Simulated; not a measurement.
The calculation used DFT PBE, scalar-relativistic, plane waves, PAW. All cells share a 420 eV cutoff and Γ-centred k meshes spaced at most about 0.3 Å⁻¹ (about 0.25 or finer for metals, 2π included). No spin polarisation.

These are static total energies at zero pressure.

**Question.** Which of these relaxed structures of Sn2As3 is the lowest in energy?
A. Space group R-3m (No. 166), trigonal, a = 4.029 Å, c = 25.816 Å. Sn has 6 As at 2.88–3.02 Å; As on a site of symmetry -3m is surrounded by 6 Sn at 2.88 Å; around As on a site of symmetry 3m lie 3 As at 2.70 Å and 3 Sn at 3.02 Å.
B. Space group P4mm (No. 99), tetragonal, a = 3.925 Å, c = 8.602 Å. Sn on its first site has 5 As at 2.81–2.97 Å; Sn on its second site is surrounded by 4 As at 2.91 Å and 4 As at 3.34 Å; As on a site of symmetry 2mm is surrounded by 4 As at 2.78 Å, 2 Sn at 2.97 Å and 2 Sn at 3.34 Å; As on a site of symmetry 4mm has 5 Sn at 2.81–2.91 Å.
C. Space group P6/mmm (No. 191), hexagonal, a = 5.584 Å, c = 5.410 Å. Sn is surrounded by 6 As at 3.15 Å and 3 Sn at 3.22 Å; As has 4 As at 2.79 Å and 4 Sn at 3.15 Å.
D. Space group P4/mbm (No. 127), tetragonal, a = 7.928 Å, c = 3.698 Å. Sn has 8 As at 2.87–3.04 Å; around As on a site of symmetry 4/m lie 4 Sn at 2.97 Å and 10 As at 3.57–3.70 Å; As on a site of symmetry m2m is surrounded by 2 Sn at 2.87 Å, 4 Sn at 3.04 Å, 1 As at 3.15 Å and 6 As at 3.57–3.70 Å.
E. Space group Pn-3m (No. 224), cubic, a = 6.623 Å. Around Sn lie 6 As at 2.87 Å; As is surrounded by 4 Sn at 2.87 Å and 4 As at 3.31 Å.

**Answer.** A. The next of these, B, lies 185 meV/atom higher. Forms: A tetradymite type, R-3m; B P4mm; C P6/mmm; E Pn-3m; D P4/mbm. Counting As atoms around Sn (those within 1.25 times the shortest such distance or 1.15 times the sum of covalent radii, 1.27 where that leaves under three; a plus sign parts nearer from farther groups; the shortest distance is added where it exceeds 1.18 times the sum of covalent radii; a slash parts the counts of unlike sites): A has Sn 6; B has Sn 5/4+4; C has Sn 6 from 3.1 Å; E has Sn 6; D has Sn 8. All come from invented guesses.

For metals, differences of a few meV/atom aren't resolved. In R-3m, P4mm, P6/mmm an odd number of electrons in the primitive cell allows no gap without spin; a larger cell or a magnetic state could open one. Cells relaxed within their symmetry can be saddle points. Some structure types and database cells were kept out of the candidates from the start, so a known form may be missing.
